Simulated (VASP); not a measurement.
# BN: convergence, ion-clamped dielectric tensor

BN, F-43m (no. 216), 2 atoms in the cell. PBE, ion-clamped dielectric tensor and Born charges; PAW potentials N, B (PBE set). VASP 6.6.1.

Wanted: ion-clamped dielectric constant, mean within 1 %; Born charges within 0.02 e.

Geometry: relaxed with this functional.

POSCAR:
```
BN
1.0
    0.0000000000      1.8123932635      1.8123932635
    1.8123932635      0.0000000000      1.8123932635
    1.8123932635      1.8123932635      0.0000000000
N B
1 1
Direct
    0.2500000000      0.2500000000      0.2500000000
    0.0000000000      0.0000000000      0.0000000000
```

The series start from k mesh: 12x12x12; Plane-wave cutoff (eV): 520; SCF threshold (eV): 1e-8; Method: perturbation theory (LEPSILON); Bands in all (NBANDS): default. Each series keeps the choices made before it, and each single choice may use up half of a tolerance.

## k mesh

| k mesh | Ion-clamped dielectric constant, mean | Born charges, largest deviation (e) | SCF iterations |
|---|---|---|---|
| 6x6x6 | 4.716 | 0.014 | 84 |
| 8x8x8 | 4.629 | 0.002 | 87 |
| 10x10x10 | 4.616 | 0.000 | 89 |
| 12x12x12 | 4.614 | 0.000 | 88 |
| 14x14x14 (reference) | 4.614 | 0.000 | 88 |

Chosen: 8x8x8, the loosest value from which every tighter one stays within half of the tolerance.

## Plane-wave cutoff (eV)

| Plane-wave cutoff (eV) | Ion-clamped dielectric constant, mean | Born charges, largest deviation (e) | SCF iterations | Time (s) |
|---|---|---|---|---|
| 320 | 4.648 | 0.018 | 87 | 7.1 |
| 400 | 4.632 | 0.005 | 82 | 12 |
| 460 | 4.629 | 0.001 | 83 | 12 |
| 520 | 4.629 | 0.000 | 87 | 15 |
| 640 (reference) | 4.629 | 0.000 | 89 | 17 |

Chosen: 400.

## SCF threshold (eV)

| SCF threshold (eV) | Ion-clamped dielectric constant, mean | Born charges, largest deviation (e) | SCF iterations | Time (s) |
|---|---|---|---|---|
| 1e-6 | 4.632 | 0.000 | 69 | 10 |
| 1e-7 | 4.632 | 0.000 | 74 | 11 |
| 1e-8 (reference) | 4.632 | 0.000 | 82 | 12 |

Chosen: 1e-6.

## Method

| Method | Ion-clamped dielectric constant, mean | Born charges, largest deviation (e) | SCF iterations | Time (s) |
|---|---|---|---|---|
| perturbation theory (LEPSILON) | 4.632 | 0.000 | 69 | 10 |
| LEPSILON with LPEAD | 4.614 | 0.003 | 50 | 9.2 |
| LEPSILON with LPEAD, IPEAD 2 | 4.592 | 0.004 | 50 | 9.2 |
| finite field 0.01 eV/A | 4.662 | 0.039 | 53 | 156 |

Chosen: perturbation theory (LEPSILON); no other choice that stays within half of the tolerance saves 30 % of the time.

## Empty bands

| Empty bands | Ion-clamped dielectric constant, mean | Born charges, largest deviation (e) | SCF iterations | Time (s) |
|---|---|---|---|---|
| default | 4.632 | 0.000 | 69 | 10 |
| one | 4.632 | 0.000 | 75 | 8.6 |
| many | 4.632 | 0.000 | 63 | 18 |

Chosen: default.

## All choices together

| Input | Ion-clamped dielectric constant, mean | Born charges, largest deviation (e) |
|---|---|---|
| program defaults, k mesh 8x8x8 (naive) | 4.619 | 0.009 |
| chosen settings | 4.632 | 0.004 |
| reference settings throughout | 4.614 | 0.000 |

The tolerance is met.

## The input

INCAR:
```
ALGO = Normal
EDIFF = 1E-6
ENCUT = 400
GGA = PE
ISMEAR = 0
KPAR = 2
LASPH = True
LCHARG = False
LEPSILON = True
LREAL = False
LWAVE = False
NELM = 120
PREC = Accurate
SIGMA = 0.02
```

KPOINTS:
```
Automatic mesh
0
Gamma
  8 8 8
  0 0 0
```

Commands:
```
cat potpaw_PBE.64/N/POTCAR potpaw_PBE.64/B/POTCAR > POTCAR
mpirun -np 2 vasp_std > vasp.out
```

The naive input happens to agree within the tolerance here, in 7.2 s.

Limits: the cell was relaxed beforehand at a higher cutoff and on a dense mesh; whether these settings would do for relaxing it wasn't tried.

The chosen input took VASP 6.6.1 10 s on 2 cores (Intel Xeon Platinum 8488C (Sapphire Rapids)), a shared host.
